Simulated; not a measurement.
# HfAs (antiNiAs structure)

Computed with an electronic-structure code (plane waves, PAW, 420 eV cutoff): PBE, scalar-relativistic, no spin polarisation, Γ-centred 10×10×6 mesh, 0.05 eV Gaussian smearing; PAW files: the program's generated set soft_2.

```yaml
crystal:
  lattice:
    - [3.70733, 0.00000, 0.00000]
    - [-1.85367, 3.21064, 0.00000]
    - [0.00000, 0.00000, 6.75352]
  atoms:
    - { symbol: Hf, position: [0.33333, 0.66667, 0.25000] }
    - { symbol: Hf, position: [0.66667, 0.33333, 0.75000] }
    - { symbol: As, position: [0.00000, 0.00000, 0.00000] }
    - { symbol: As, position: [0.00000, 0.00000, 0.50000] }
```

The start was a prototype's sites filled with these elements, not a measured cell.

The run above is the reference. The same cell was run again with other input settings; several of them aren't fit for production, so the rows show the settings' effect and aren't properties of the material.

```tsv
keys changed	outcome	ΔE (meV/atom)	P (GPa)	gap on the mesh (eV)	cell moment (μB)	largest force component (eV/Å)	SCF iterations	rough core-seconds	new warnings
none (reference)	converged	0.0	0.0	metal	–	0.000	–	–	–
crystal.symmetry: {"detect": false}; basis.ecutwfc: 420 → "300 eV"	converged	77.5	0.3	metal	–	0.000	7	110	cutoff below recommended
basis.ecutwfc: 420 → "250 eV"; hamiltonian.hubbard: {"sites": [{"species": "Hf", "l": "d", "u_eff": 1.0}], "double_counting": "amf"}	converged	–	-0.5	metal	–	0.000	8	10	cutoff below recommended; filled band counts differ across k points
kpoints.mp_grid.grid: [10, 10, 6] → [3, 3, 2]; basis.ecutwfc: 420 → "250 eV"	converged	860.3	-0.5	metal	–	0.000	7	1.5	cutoff below recommended
kpoints.mp_grid.grid: [10, 10, 6] → [15, 15, 9]	converged	1.4	0.1	metal	–	0.000	8	50	–
hamiltonian.xc: "pbe" → "revpbe"	converged	–	1.8	metal	–	0.000	7	11	–
accuracy: "high"	converged	0.0	0.0	metal	–	0.000	9	15	–
scf.mixing.preconditioner: "kerker_dos"	converged	0.0	0.0	metal	–	0.000	7	17	–
```

ΔE is the energy with the smearing extrapolated to zero. It is left out where the change alters the Hamiltonian or the spin treatment. The varied runs start from atomic densities (corrected by the program's trained start where that serves), with the default search for lower states unless a row changes it.

Problem. What happens with these changes: basis.ecutwfc: 420 → "400 eV"; scf.convergence.dr2_threshold: 1e-09?

Solution. outcome converged, ΔE (meV/atom) 0.4, P (GPa) 0.0, gap on the mesh (eV) metal, largest force component (eV/Å) 0.000, SCF iterations 8, rough core-seconds 13, new warnings cutoff below recommended; stress scf threshold loose.

Changing scf.mixing.preconditioner only steers the path to self-consistency, so the energy stays within 0.5 meV/atom.

1 further run (cut off, refused for memory, with changed atoms or starts, or in doubt) is left out.

Of the reference: Spin–orbit coupling, which matters for such heavy elements, is left out.

Hardware for the timed runs behind this: 2 threads of Arm Neoverse V1. The hosts were shared, and the program was a development build.
